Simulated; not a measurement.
Level of theory: DFT PBE, scalar-relativistic, plane waves, PAW. All cells share a 420 eV cutoff and Γ-centred k meshes spaced at most about 0.3 Å⁻¹ (about 0.25 or finer for metals, 2π included). No spin polarisation.

Each guess is relaxed in cell and atoms at zero pressure, on a coarse mesh first where it starts far from rest and then on a converged one. The steps can't lower the symmetry of the start, but it can rise. Energies are static (0 K, no zero-point motion).

Two unrelaxed guesses for HfB5:

Guess 1.

```
Hf B
1.0
     0.00000    3.00460    3.00460
     3.00460    0.00000    3.00460
     3.00460    3.00460    0.00000
Hf B
1 5
Direct
  0.00000 0.00000 0.00000
  0.75000 0.75000 0.75000
  0.37500 0.37500 0.87500
  0.37500 0.87500 0.37500
  0.87500 0.37500 0.37500
  0.37500 0.37500 0.37500
```

Guess 2.

```
Hf B
1.0
     3.80576    0.00000    0.00000
    -1.90288    3.29589    0.00000
     0.00000    0.00000    5.40312
Hf B
1 5
Direct
  0.00000 0.00000 0.00000
  0.33333 0.66667 0.50000
  0.66667 0.33333 0.50000
  0.50000 0.00000 0.00000
  0.00000 0.50000 0.00000
  0.50000 0.50000 0.00000
```

Task: Where do they end, and which end is lower?

Result: Guess 1 ends lower, by 103 meV/atom. Guess 1: F-43m at 9.0 Å³/atom → F-43m at 8.7 Å³/atom; Guess 2: P6/mmm at 11.3 Å³/atom → P6/mmm at 9.0 Å³/atom. Counting B atoms around Hf (those within 1.25 times the shortest such distance or 1.15 times the sum of covalent radii), the end of guess 1 has Hf 16 and the end of guess 2 has Hf 6. The end of guess 1 holds B–B units of three or more atoms (shortest 1.83 Å); the end of guess 2 holds B–B bonds in all directions (shortest 1.98 Å). End of guess 1. Conventional cell: a = 5.937 Å. Hf has 16 B at 2.50–2.57 Å; around B on a site of symmetry -43m lie 12 B at 2.44 Å and 4 Hf at 2.57 Å; B on a site of symmetry 3m has 3 B at 1.83 Å, 6 B at 2.37–2.44 Å and 3 Hf at 2.50 Å. End of guess 2. Conventional cell: a = 4.595 Å, c = 2.944 Å. Around Hf lie 6 B at 2.30 Å and 2 Hf at 2.94 Å; B on a site of symmetry -6m2 has 6 B at 1.98 Å; B on a site of symmetry mmm has 4 B at 1.98 Å, 4 B at 2.30 Å and 2 Hf at 2.30 Å.

Ends held by symmetry can be saddle points. Neither end is the lowest form computed: that has space group P-6m2 (No. 187) and lies 0.92 eV/atom below the better end. Even the lowest of the cells shown lies +0.80 eV/atom against the elements. These runs have no spin–orbit coupling, which can matter for Hf. Some candidate types were left out of the draw beforehand, so a known form may be missing.
